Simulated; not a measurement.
Relaxed sheet of CaBrCl (a trial structure of the 1T type), cell area A = 14.833 Å²:

```
Ca Cl Br
1.0
     4.13856    0.00000    0.00000
    -2.06928    3.58409    0.00000
     0.00000    0.00000   32.00000
Ca Cl Br
1 1 1
Direct
  0.00000 0.00000 0.50258
  0.33333 0.66667 0.54561
  0.66667 0.33333 0.45181
```

Theory: DFT PBE+D3(BJ), scalar-relativistic, plane waves, PAW. Plane waves to 420 eV, a k mesh through Γ of 6×6×1 on the computed 3-atom cell and Gaussian smearing (0.02 eV); no spin polarisation. No periodic images along c.

Under strain along x with y held, atoms relaxed, stress positive in compression; ΔE is the free energy at this smearing, of which the stress is the derivative:

```
strain (%)  σxx (N/m)  σyy (N/m)  ΔE (meV/cell) thickness (Å)
        -2      0.524      0.111           4.90          3.043
        +2     -0.459     -0.084           4.15          2.961
```

Task: Which in-plane elastic constants follow from the stresses?

Result: Central differences over Δε = 0.04 give C11 = 24.6 N/m from the stress along the strain and C12 = 4.9 N/m from the stress across it. The sheet is hexagonal, so C22 = C11: Poisson's ratio is C12/C11 = 0.20, Young's modulus (C11² − C12²)/C11 = 24 N/m and the shear modulus (C11 − C12)/2 = 9.9 N/m.

Task: Do the energies agree?

Result: The second difference [ΔE(−ε) + ΔE(+ε)]/(A·ε²) = (4.90 + 4.15) meV/(14.833 Å² × 0.0004) × 16.02 N/m per eV/Å² = 24.4 N/m should equal C11 = 24.6 N/m; they differ by 0.6 %, so the two routes agree. The stress in compression and in tension differ in size because of the third-order constants.

Task: The unstrained thickness between the outer atoms is 3.002 Å. How does it respond?

Result: d ln t/dε = (2.961 − 3.043)/(3.002 × 0.04) = -0.68: the sheet thins as it is stretched, as its bonds turn towards the plane.

Task: The gap on the k mesh is 4.992 eV at −2 %, 5.125 eV unstrained and 5.160 eV at +2 %. What is its slope?

Result: On the stretched side 18 meV a percent, on the compressed side 66 meV a percent. The slopes differ in sign or size, which suggests that different band extrema set the gap on the two sides.

Wall time of the runs with 3 atoms in the input, where recorded: PBE+D3(BJ) cell relaxation, 16 s; PBE+D3(BJ) relaxation (3 runs), 50 to 91 s each. They ran on one thread (processor not recorded). Launch command: `dft run input.yaml --threads 1 --pin off --max-ram 3072MiB --backend cpu --events-out ev --progress --plain --runs-dir out`. The times give a sense of scale, and aren't a controlled comparison. The program was a development build.
